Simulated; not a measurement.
# YAs: from bands to localised orbitals

Where do the localised orbitals of YAs sit, how far are they spread, and how do the settings change that? The runs, in order: PBE, anion s p, 6×6×6; PBE, anion s p, 4×4×4; PBE, anion s p, 8×8×8; PBE, anion p, 6×6×6; PBE, metal d and anion p, 6×6×6; PBE, metal d and anion p, disentangled, 6×6×6; PBE, metal d, 6×6×6; r2SCAN, anion s p, 6×6×6; r2SCAN, metal d, 6×6×6 (level, trial orbitals, Wannier mesh).

The COD entry's cell or inner coordinates are ideal or old and differ from later refinements, so a difference from it is no clean test against experiment.

Computed with an electronic-structure code (plane waves, PAW, unless a step's input says otherwise).

1 further run of the same task is left out (it didn't finish).

### 1 The starting structure

It takes space group Fm-3m (No. 225, cubic). Conventional cell: a = 5.826 Å, b = 5.826 Å, c = 5.826 Å, α = 90.00°, β = 90.00°, γ = 90.00°. Y (site symmetry m-3m) is surrounded by 6 As at 2.91 Å. As (site symmetry m-3m) has 6 Y at 2.91 Å as nearest neighbours.

Coordinates:

```cif
data_structure
_symmetry_space_group_name_H-M 'Fm-3m'
_symmetry_Int_Tables_number 225
_cell_length_a 5.8256
_cell_length_b 5.8256
_cell_length_c 5.8256
_cell_angle_alpha 90.000
_cell_angle_beta 90.000
_cell_angle_gamma 90.000
_cell_volume 197.71
loop_
_atom_site_label
_atom_site_type_symbol
_atom_site_symmetry_multiplicity
_atom_site_Wyckoff_symbol
_atom_site_fract_x
_atom_site_fract_y
_atom_site_fract_z
_atom_site_occupancy
Y1 Y 4 b 0.50000 0.00000 0.00000 1
As1 As 4 a 0.00000 0.00000 0.00000 1
```

Cell and atoms come from an earlier r2SCAN relaxation.

### 2 PBE, anion s p, 6×6×6

The input, input.yaml:

```yaml
crystal:
  lattice:
    - [0.0, 2.9127986579, 2.9127986579]
    - [2.9127986579, 0.0, 2.9127986579]
    - [2.9127986579, 2.9127986579, 0.0]
  atoms:
    - { symbol: "Y", position: [0.5, 0.5, 0.5] }
    - { symbol: As, position: [0.0, 0.0, 0.0] }
kpoints:
  mp_grid: { grid: [6, 6, 6] }
  band_path:
    path:
      - [[0.0, 0.0, 0.0], [0.5, 0.0, 0.5], [0.625, 0.25, 0.625]]
      - [[0.375, 0.375, 0.75], [0.0, 0.0, 0.0], [0.5, 0.5, 0.5], [0.5, 0.25, 0.75], [0.5, 0.0, 0.5]]
    npoints: 10
hamiltonian:
  xc: pbe
scf:
  occupations: { method: fermi_dirac, width: 0.02 }
  n_extra_bands: 6
output:
  forces: false
  stress: false
  eigenvalues: true
  wannier:
    kmesh: [6, 6, 6]
    projections: [{ species: As, l: s, shell: 4 }, { species: As, l: p, shell: 4 }]
    minimise: true
    write_hr: true
    conv_tol: 1.0e-08
    max_iter: 3000
```

On the command line:

```bash
dft run input.yaml --threads 4 --pin off --max-ram 3686MiB --backend cpu --events-out ev --progress --plain --runs-dir out
```

The program printed, shortened:

```text
Warning: RAYON_NUM_THREADS=4 ignored (pool sized by the plan → 4); use --threads N
scf.n_extra_bands = 6 over 13 filled bands (N_el = 26.0): the run solves 19 bands
[...]
Pseudopotentials: kind: paw
Pseudopotential: Y, paw, valence charge 11, recommended cutoff 420 eV (normal), Y.paw
Pseudopotential: As, paw, valence charge 15, recommended cutoff 420 eV (normal), As.paw
Functional definition: PBE
[...]
Crystal: 2 atoms, lattice volume = 49.427 Å³
Basis set: ecut = 420 eV, 941 PW (Γ)
Bands: 19, of which v1, the nominal top of the filled ones, is band 13 counted from 1 (12 counted from 0)
Symmetry: 48 space group operations
Space group: Fm-3m (ITA 225), of the structure as read, at distance tolerance 3.7e-5 Å
k-points: 16 of 216
[...]
SCF iter   1: F=—  HF=-8707.940942 eV  |F-HF|=—  |Δ(HF+E_count)|=         —  Δρ=9.55e-4  dr2=8.44e-4  ethr=1.77e-3  ⟨swp⟩=6.1  Hψ=1433  notcnv=0
[...]
SCF iter   6: F=-8707.940954 eV  HF=-8707.940954 eV  |F-HF|=8.73e-11  |Δ(HF+E_count)|=   3.77e-9  Δρ=1.04e-6  dr2=4.85e-10  ethr=3.85e-11  ⟨swp⟩=4.1  Hψ=1014  notcnv=0
[...]
NSCF: frozen V_eff on 62 k-points
NSCF: frozen V_eff on 19 k-points
the Wannier pass solved 19 of the 216 points of its mesh, and has the states at the others by symmetry: states obtained by the crystal's operations at points that were solved too leave a residual of 2.01e-13 eV (read by the count's bands and the next), within 4.17e-6 eV
SCF converged after 6 iterations
Free energy (F): -8707.940954 eV
[...]
E sigma→0 (E₀):  -8707.940936 eV
Entropy (-TS):   -0.000036 eV (-0.018 meV/atom)
Fermi energy:    10.273978 eV
[...]
--- Band table (eV; the first three rows and the last of 16) ---
  k-point 0: bands = ["-31.9897", "-23.9214", "-23.9214", "-23.9075", "-23.9075", "-23.9075", "-11.9307", "-11.9307", "-11.9307", "-0.4487", "10.9407", "10.9407", "10.9407", "11.8616", "11.8616", "11.8616", "12.5967", "12.5967", "14.0439"]
[...]
Wannier search: line search 1 of at most 3000: gauge-dependent spread (as the search counts it) 3.0319221 Å², largest recent change 1.3e-1 Å² and fall left 1.9e-4 Å² against conv_tol 1.0e-8 Å², 0 stops escaped
WARN: <dir> 40 periodic images of 40 elements of H(R) lie 4.88e-4 to 1.95e-3 Å beyond their element's nearest image, near the 9.77e-4 Å window within which an element is shared among its images; whether they share it moves the interpolated H(k) by 5.5e-3 eV (Frobenius norm, root mean [...]
```

It took 2.4 s on 4 threads of Arm Neoverse N1, shared host; peak memory 0.33 GiB.

wannier.win names the bands that the functions span: 10-13 (counted from 1; 13 are filled by count, though the bands overlap).

The head of wannier.spreads.toml:

```toml
omega_i_ang2 = 9.521688134537072
omega_d_ang2 = 0.002357341666385189
omega_od_ang2 = 1.7680405954882168
omega_total_ang2 = 11.292086071691674
least_projectability = 0.768207126235295
b_vectors_match_mmn = true
n_iter = 72
converged = true
rejected_fitted_steps = 0
```

The functions (centres in Å, on-site energies from the highest level of the last filled band):

| n | x | y | z | spread (Å²) | on-site (eV) | nearest atoms | distance (Å) |
| --- | --- | --- | --- | --- | --- | --- | --- |
| 1 | -0.351 | -0.356 | 0.357 | 2.823 | -4.532 | As2 | 0.61 |
| 2 | 0.357 | 0.354 | 0.352 | 2.823 | -4.532 | As2 | 0.61 |
| 3 | 0.351 | -0.353 | -0.359 | 2.823 | -4.532 | As2 | 0.61 |
| 4 | -0.358 | 0.355 | -0.350 | 2.823 | -4.532 | As2 | 0.61 |

### 3 PBE, anion s p, 4×4×4

Changes to input.yaml since step 2:

```diff
@@ -25,3 +25,3 @@
   wannier:
-    kmesh: [6, 6, 6]
+    kmesh: [4, 4, 4]
     projections: [{ species: As, l: s, shell: 4 }, { species: As, l: p, shell: 4 }]
```

On the command line:

```bash
dft run input.yaml --threads 4 --pin off --max-ram 3686MiB --backend cpu --events-out ev --progress --plain --runs-dir out
```

The program printed, shortened:

```text
Warning: RAYON_NUM_THREADS=4 ignored (pool sized by the plan → 4); use --threads N
scf.n_extra_bands = 6 over 13 filled bands (N_el = 26.0): the run solves 19 bands
[...]
[... 4 set-up lines as earlier in the session ...]
[...]
Crystal: 2 atoms, lattice volume = 49.427 Å³
Basis set: ecut = 420 eV, 941 PW (Γ)
Bands: 19, of which v1, the nominal top of the filled ones, is band 13 counted from 1 (12 counted from 0)
[... 2 set-up lines as earlier in the session ...]
k-points: 16 of 216
[...]
SCF iter   1: F=—  HF=-8707.940942 eV  |F-HF|=—  |Δ(HF+E_count)|=         —  Δρ=9.55e-4  dr2=8.44e-4  ethr=1.77e-3  ⟨swp⟩=6.1  Hψ=1433  notcnv=0
[...]
NSCF: frozen V_eff on 62 k-points
NSCF: frozen V_eff on 11 k-points
the Wannier pass solved 11 of the 64 points of its mesh, and has the states at the others by symmetry: states obtained by the crystal's operations at points that were solved too leave a residual of 2.44e-13 eV (read by the count's bands and the next), within 6.67e-6 eV
SCF converged after 6 iterations
Free energy (F): -8707.940954 eV
[...]
E sigma→0 (E₀):  -8707.940936 eV
Entropy (-TS):   -0.000036 eV (-0.018 meV/atom)
Fermi energy:    10.273978 eV
[...]
--- Band table (eV; the first three rows and the last of 16) ---
  k-point 0: bands = ["-31.9897", "-23.9214", "-23.9214", "-23.9075", "-23.9075", "-23.9075", "-11.9307", "-11.9307", "-11.9307", "-0.4487", "10.9407", "10.9407", "10.9407", "11.8616", "11.8616", "11.8616", "12.5967", "12.5967", "14.0439"]
[...]
Wannier search: line search 1 of at most 3000: gauge-dependent spread (as the search counts it) 2.7847277 Å², largest recent change 8.0e-2 Å² and fall left 2.4e-4 Å² against conv_tol 1.0e-8 Å², 0 stops escaped
```

It took 1.7 s on 4 threads of Arm Neoverse N1, shared host; peak memory 0.3 GiB.

wannier.win names the bands that the functions span: 10-13 (counted from 1; 13 are filled by count, though the bands overlap).

The head of wannier.spreads.toml:

```toml
omega_i_ang2 = 8.12313978388574
omega_d_ang2 = 0.0036658380468858665
omega_od_ang2 = 1.59879960773135
omega_total_ang2 = 9.725605229663977
least_projectability = 0.8044366120526139
b_vectors_match_mmn = true
n_iter = 42
converged = true
rejected_fitted_steps = 2
```

The functions (centres in Å, on-site energies from the highest level of the last filled band):

| n | x | y | z | spread (Å²) | on-site (eV) | nearest atoms | distance (Å) |
| --- | --- | --- | --- | --- | --- | --- | --- |
| 1 | -0.366 | 0.366 | 0.366 | 2.431 | -4.521 | As2 | 0.63 |
| 2 | 0.366 | 0.366 | -0.366 | 2.431 | -4.521 | As2 | 0.63 |
| 3 | -0.366 | -0.366 | -0.366 | 2.431 | -4.521 | As2 | 0.63 |
| 4 | 0.366 | -0.366 | 0.366 | 2.431 | -4.521 | As2 | 0.63 |

### 4 PBE, anion s p, 8×8×8

Changes to input.yaml since step 3:

```diff
@@ -25,3 +25,3 @@
   wannier:
-    kmesh: [4, 4, 4]
+    kmesh: [8, 8, 8]
     projections: [{ species: As, l: s, shell: 4 }, { species: As, l: p, shell: 4 }]
```

On the command line:

```bash
dft run input.yaml --threads 4 --pin off --max-ram 3686MiB --backend cpu --events-out ev --progress --plain --runs-dir out
```

The program printed, shortened:

```text
Warning: RAYON_NUM_THREADS=4 ignored (pool sized by the plan → 4); use --threads N
scf.n_extra_bands = 6 over 13 filled bands (N_el = 26.0): the run solves 19 bands
[...]
[... 4 set-up lines as earlier in the session ...]
[...]
Crystal: 2 atoms, lattice volume = 49.427 Å³
Basis set: ecut = 420 eV, 941 PW (Γ)
Bands: 19, of which v1, the nominal top of the filled ones, is band 13 counted from 1 (12 counted from 0)
[... 2 set-up lines as earlier in the session ...]
k-points: 16 of 216
[...]
SCF iter   1: F=—  HF=-8707.940942 eV  |F-HF|=—  |Δ(HF+E_count)|=         —  Δρ=9.55e-4  dr2=8.44e-4  ethr=1.77e-3  ⟨swp⟩=6.1  Hψ=1433  notcnv=0
[...]
the Wannier pass solved 32 of the 512 points of its mesh, and has the states at the others by symmetry: states obtained by the crystal's operations at points that were solved too leave a residual of 2.51e-13 eV (read by the count's bands and the next), within 5.56e-6 eV
SCF converged after 6 iterations
Free energy (F): -8707.940954 eV
[...]
E sigma→0 (E₀):  -8707.940936 eV
Entropy (-TS):   -0.000036 eV (-0.018 meV/atom)
Fermi energy:    10.273978 eV
[...]
--- Band table (eV; the first three rows and the last of 16) ---
  k-point 0: bands = ["-31.9897", "-23.9214", "-23.9214", "-23.9075", "-23.9075", "-23.9075", "-11.9307", "-11.9307", "-11.9307", "-0.4487", "10.9407", "10.9407", "10.9407", "11.8616", "11.8616", "11.8616", "12.5967", "12.5967", "14.0439"]
[...]
Wannier search: line search 1 of at most 3000: gauge-dependent spread (as the search counts it) 3.1492799 Å², largest recent change 1.6e-1 Å² and fall left 9.2e-5 Å² against conv_tol 1.0e-8 Å², 0 stops escaped
WARN: <dir> 64 periodic images of 64 elements of H(R) lie 4.88e-4 to 1.95e-3 Å beyond their element's nearest image, near the 9.77e-4 Å window within which an element is shared among its images; whether they share it moves the interpolated H(k) by 3.2e-3 eV (Frobenius norm, root mean [...]
```

Wall time 3.4 s (4 threads of Arm Neoverse N1, shared host); peak memory 0.4 GiB.

wannier.win names the bands that the functions span: 10-13 (counted from 1; 13 are filled by count, though the bands overlap).

The head of wannier.spreads.toml:

```toml
omega_i_ang2 = 10.306694141940682
omega_d_ang2 = 0.0016583770646607149
omega_od_ang2 = 1.8430426714302892
omega_total_ang2 = 12.151395190435633
least_projectability = 0.7463469356843684
b_vectors_match_mmn = true
n_iter = 50
converged = true
rejected_fitted_steps = 1
```

The functions (centres in Å, on-site energies from the highest level of the last filled band):

| n | x | y | z | spread (Å²) | on-site (eV) | nearest atoms | distance (Å) |
| --- | --- | --- | --- | --- | --- | --- | --- |
| 1 | 0.348 | 0.001 | -0.495 | 3.038 | -4.535 | As2 | 0.61 |
| 2 | 0.352 | 0.004 | 0.492 | 3.038 | -4.534 | As2 | 0.61 |
| 3 | -0.354 | 0.491 | 0.000 | 3.038 | -4.534 | As2 | 0.61 |
| 4 | -0.347 | -0.497 | 0.003 | 3.038 | -4.535 | As2 | 0.61 |

### 5 PBE, anion p, 6×6×6

Changes to input.yaml since step 4:

```diff
@@ -25,4 +25,4 @@
   wannier:
-    kmesh: [8, 8, 8]
-    projections: [{ species: As, l: s, shell: 4 }, { species: As, l: p, shell: 4 }]
+    kmesh: [6, 6, 6]
+    projections: [{ species: As, l: p, shell: 4 }]
     minimise: true
```

On the command line:

```bash
dft run input.yaml --threads 4 --pin off --max-ram 3686MiB --backend cpu --events-out ev --progress --plain --runs-dir out
```

The program printed, shortened:

```text
Warning: RAYON_NUM_THREADS=4 ignored (pool sized by the plan → 4); use --threads N
scf.n_extra_bands = 6 over 13 filled bands (N_el = 26.0): the run solves 19 bands
[...]
[... 4 set-up lines as earlier in the session ...]
[...]
Crystal: 2 atoms, lattice volume = 49.427 Å³
Basis set: ecut = 420 eV, 941 PW (Γ)
Bands: 19, of which v1, the nominal top of the filled ones, is band 13 counted from 1 (12 counted from 0)
[... 2 set-up lines as earlier in the session ...]
k-points: 16 of 216
[...]
SCF iter   1: F=—  HF=-8707.940942 eV  |F-HF|=—  |Δ(HF+E_count)|=         —  Δρ=9.55e-4  dr2=8.44e-4  ethr=1.77e-3  ⟨swp⟩=6.1  Hψ=1433  notcnv=0
[...]
NSCF: frozen V_eff on 62 k-points
NSCF: frozen V_eff on 19 k-points
the Wannier pass solved 19 of the 216 points of its mesh, and has the states at the others by symmetry: states obtained by the crystal's operations at points that were solved too leave a residual of 2.01e-13 eV (read by the count's bands and the next), within 4.17e-6 eV
SCF converged after 6 iterations
Free energy (F): -8707.940954 eV
[...]
E sigma→0 (E₀):  -8707.940936 eV
Entropy (-TS):   -0.000036 eV (-0.018 meV/atom)
Fermi energy:    10.273978 eV
[...]
--- Band table (eV; the first three rows and the last of 16) ---
  k-point 0: bands = ["-31.9897", "-23.9214", "-23.9214", "-23.9075", "-23.9075", "-23.9075", "-11.9307", "-11.9307", "-11.9307", "-0.4487", "10.9407", "10.9407", "10.9407", "11.8616", "11.8616", "11.8616", "12.5967", "12.5967", "14.0439"]
[...]
Wannier search: line search 1 of at most 3000: gauge-dependent spread (as the search counts it) 0.4224723 Å², largest recent change 1.1e-3 Å² and fall left 3.1e-7 Å² against conv_tol 1.0e-8 Å², 0 stops escaped
```

Wall time 2.1 s (4 threads of Arm Neoverse N1, shared host); peak memory 0.33 GiB.

wannier.win names the bands that the functions span: 11-13 (counted from 1; 13 are filled by count, though the bands overlap).

The head of wannier.spreads.toml:

```toml
omega_i_ang2 = 10.692145375457716
omega_d_ang2 = 0.000000000000000034293981457360615
omega_od_ang2 = 0.40451338334959147
omega_total_ang2 = 11.096658758807308
least_projectability = 0.7682071262352945
b_vectors_match_mmn = true
n_iter = 38
converged = true
rejected_fitted_steps = 1
```

The functions (centres in Å, on-site energies from the highest level of the last filled band):

| n | x | y | z | spread (Å²) | on-site (eV) | nearest atoms | distance (Å) |
| --- | --- | --- | --- | --- | --- | --- | --- |
| 1 | 0.000 | 0.000 | 0.000 | 3.699 | -2.587 | As2 | 0.00 |
| 2 | 0.000 | 0.000 | 0.000 | 3.699 | -2.587 | As2 | 0.00 |
| 3 | 0.000 | 0.000 | 0.000 | 3.699 | -2.587 | As2 | 0.00 |

### 6 PBE, metal d and anion p, 6×6×6

Changes to input.yaml since step 5:

```diff
@@ -26,3 +26,3 @@
     kmesh: [6, 6, 6]
-    projections: [{ species: As, l: p, shell: 4 }]
+    projections: [{ species: "Y", l: d, shell: 4 }, { species: As, l: p, shell: 4 }]
     minimise: true
```

On the command line:

```bash
dft run input.yaml --threads 4 --pin off --max-ram 3686MiB --backend cpu --events-out ev --progress --plain --runs-dir out
```

The program printed, shortened:

```text
Warning: RAYON_NUM_THREADS=4 ignored (pool sized by the plan → 4); use --threads N
scf.n_extra_bands = 6 over 13 filled bands (N_el = 26.0): the run solves 19 bands
[...]
[... 4 set-up lines as earlier in the session ...]
[...]
Crystal: 2 atoms, lattice volume = 49.427 Å³
Basis set: ecut = 420 eV, 941 PW (Γ)
Bands: 19, of which v1, the nominal top of the filled ones, is band 13 counted from 1 (12 counted from 0)
[... 2 set-up lines as earlier in the session ...]
k-points: 16 of 216
[...]
SCF iter   1: F=—  HF=-8707.940942 eV  |F-HF|=—  |Δ(HF+E_count)|=         —  Δρ=9.55e-4  dr2=8.44e-4  ethr=1.77e-3  ⟨swp⟩=6.1  Hψ=1433  notcnv=0
[...]
NSCF: frozen V_eff on 19 k-points
the Wannier pass solved 19 of the 216 points of its mesh, and has the states at the others by symmetry: states obtained by the crystal's operations at points that were solved too leave a residual of 2.77e-13 eV (read by the count's bands and the next), within 4.17e-6 eV
SCF converged after 6 iterations
Free energy (F): -8707.940954 eV
[...]
E sigma→0 (E₀):  -8707.940936 eV
Entropy (-TS):   -0.000036 eV (-0.018 meV/atom)
Fermi energy:    10.273978 eV
[...]
--- Band table (eV; the first three rows and the last of 16) ---
  k-point 0: bands = ["-31.9897", "-23.9214", "-23.9214", "-23.9075", "-23.9075", "-23.9075", "-11.9307", "-11.9307", "-11.9307", "-0.4487", "10.9407", "10.9407", "10.9407", "11.8616", "11.8616", "11.8616", "12.5967", "12.5967", "14.0439"]
[...]
Wannier search: line search 1 of at most 3000: gauge-dependent spread (as the search counts it) 2.0932113 Å², largest recent change 4.4e-1 Å² and fall left 9.5e-4 Å² against conv_tol 1.0e-8 Å², 0 stops escaped
```

Wall time 3.5 s (4 threads of Arm Neoverse N1, shared host); peak memory 0.4 GiB.

wannier.win names the bands that the functions span: combinations of 11-21 (counted from 1; 13 are filled by count, though the bands overlap). Combinations are drawn from entangled bands, so such a model needn't follow any one band.

The head of wannier.spreads.toml:

```toml
omega_i_ang2 = 22.489599183781422
omega_d_ang2 = 0.00000000000000000000000015760671679061493
omega_od_ang2 = 2.037660911131039
omega_total_ang2 = 24.52726009491246
least_projectability = 0.35643722131437006
b_vectors_match_mmn = true
n_iter = 27
converged = true
rejected_fitted_steps = 0
```

The functions (centres in Å, on-site energies from the highest level of the last filled band):

| n | x | y | z | spread (Å²) | on-site (eV) | nearest atoms | distance (Å) |
| --- | --- | --- | --- | --- | --- | --- | --- |
| 1 | 2.913 | 2.913 | 2.913 | 3.780 | 3.155 | Y1 | 0.00 |
| 2 | 2.913 | 2.913 | 2.913 | 2.696 | 2.061 | Y1 | 0.00 |
| 3 | 2.913 | 2.913 | 2.913 | 2.696 | 2.061 | Y1 | 0.00 |
| 4 | 2.913 | 2.913 | 2.913 | 3.781 | 3.155 | Y1 | 0.00 |
| 5 | 2.913 | 2.913 | 2.913 | 2.696 | 2.061 | Y1 | 0.00 |
| 6 | 0.000 | 0.000 | 0.000 | 2.960 | -1.146 | As2 | 0.00 |
| 7 | 0.000 | 0.000 | 0.000 | 2.959 | -1.147 | As2 | 0.00 |
| 8 | 0.000 | 0.000 | 0.000 | 2.960 | -1.146 | As2 | 0.00 |

[end of part 1 of 2]
